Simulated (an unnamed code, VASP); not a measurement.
Ru: VASP beside the unnamed code

```
Ru
1.0
     0.00000    2.95650    2.95650
     2.95650    0.00000    2.95650
     2.95650    2.95650    0.00000
Ru
2
Direct
  0.00000 0.00000 0.00000
  0.25000 0.25000 0.25000
```

Alike in both runs: task relaxation of cell and atoms; functional PBE; k mesh 10 × 10 × 10; occupations fermi-dirac, width 0.03 eV; no spin polarisation.

|  | VASP | unnamed code |
| --- | --- | --- |
| version | VASP 6.6.1 | unnamed code |
| potentials or method | VASP PAW PBE potentials, release 64 (Ru_pv) | PAW with the unnamed code's default frozen-core files, scalar-relativistic |
| plane-wave cutoff (eV) | 600 | 420 |
| valence electrons in the cell | 28 | 32 |

The unnamed code gave:

```
relaxed volume (Å³/atom)                                     : 20.28
relaxed cell length with the largest relative difference (Å) : 3.857
energy change over the relaxation (meV/atom)                 : -486
```

Task: Which values does VASP return?

Result: Relaxed volume (Å³/atom): 20.32; relaxed cell length with the largest relative difference (Å): 3.859; energy change over the relaxation (meV/atom): -483.

The two sets of potentials don't hold the same shells in valence.

Caveats: the volume moved by over 15 %.

Cost of the runs:

|  | VASP | unnamed code |
| --- | --- | --- |
| wall time | not given | 6 s |
| run on | 1 core | 1 thread |
| processor | Intel Xeon Platinum 8488C (Sapphire Rapids) | Intel Xeon 6975P-C (Granite Rapids) |
| launch command | `mpirun -np 1 vasp_std > vasp.out` | `dft run input.yaml --threads 1 --pin off --max-ram 2048MiB --backend cpu --events-out ev --progress --plain --runs-dir out` |

Each time is that of a single run on a shared host, so it is rough. The unnamed code's time covers its whole relaxation, of 6 steps. The unnamed code was a development build.
